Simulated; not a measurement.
The system is CrB.

```
Cr B
1.0
     0.00000    2.07968    2.07968
     2.07968    0.00000    2.07968
     2.07968    2.07968    0.00000
Cr B
1 1
Direct
  0.50000 0.50000 0.50000
  0.00000 0.00000 0.00000
```

The cell was built by a generator and needn't be a form met in nature.

* Program: an electronic-structure code
* Task: relaxation of cell and atoms
* Functional: r2SCAN
* Dispersion: D4
* Potentials or basis: built-in PAW
* Cutoff: 500 eV (not typed: the program's choice for these potentials)
* k mesh: 11 × 11 × 11
* Occupations: fermi-dirac, width 0.05 eV
* Spin: collinear spin, ferromagnetic start
* Starting moments: [3.0, 0.0] μB

At the start: volume 8.99 Å³/atom.

Problem. Where does the relaxation end?

Solution. It ends after 6 steps and the volume is 8.83 Å³/atom (-1.9 %); space group Fm-3m (No. 225, to 0.05 Å); moment 0.46 μB per cell.

The path:
| step | energy change (eV) | largest force (eV/Å) | volume (Å³) |
| --- | --- | --- | --- |
| 1 | 0.0000 | 0.0000 | 17.99 |
| 2 | -0.0033 | 0.0000 | 17.83 |
| 3 | -0.0042 | 0.0000 | 17.53 |
| 4 | -0.0049 | 0.0000 | 17.64 |
| 5 | -0.0049 | 0.0000 | 17.65 |
| 6 | -0.0047 | 0.0000 | 17.65 |

Final structure:
```
Cr B
1.0
     0.00000    2.06662    2.06662
     2.06662    0.00000    2.06662
     2.06662    2.06662    0.00000
Cr B
1 1
Cartesian
  2.0666 2.0666 2.0666
  0.0000 0.0000 0.0000
```

Caveat: the magnetic or orbital state may not be the lowest; the plane-wave basis is chosen anew once the cell has moved, so the energies of steps on either side of that aren't comparable; a cell with one magnetic atom can't hold antiferromagnetic order, which such compounds often take; pairwise dispersion overbinds metals, which lowers pressure and volume; the PAW data sets come from PBE, with cores solved anew for the run's functional, which leaves a small shift of forces and pressure.

Time and hardware: the r2SCAN+D4 cell relaxation behind this (2 atoms in its input) took 28 s of wall time on 2 threads of Arm Neoverse V1, with a peak memory of 0.37 GiB. The command was `dft run input.yaml --threads 2 --pin off --max-ram 5632MiB --backend cpu --events-out ev --progress --plain --runs-dir out`. The host was shared, so the time is rough. The program was a development build.
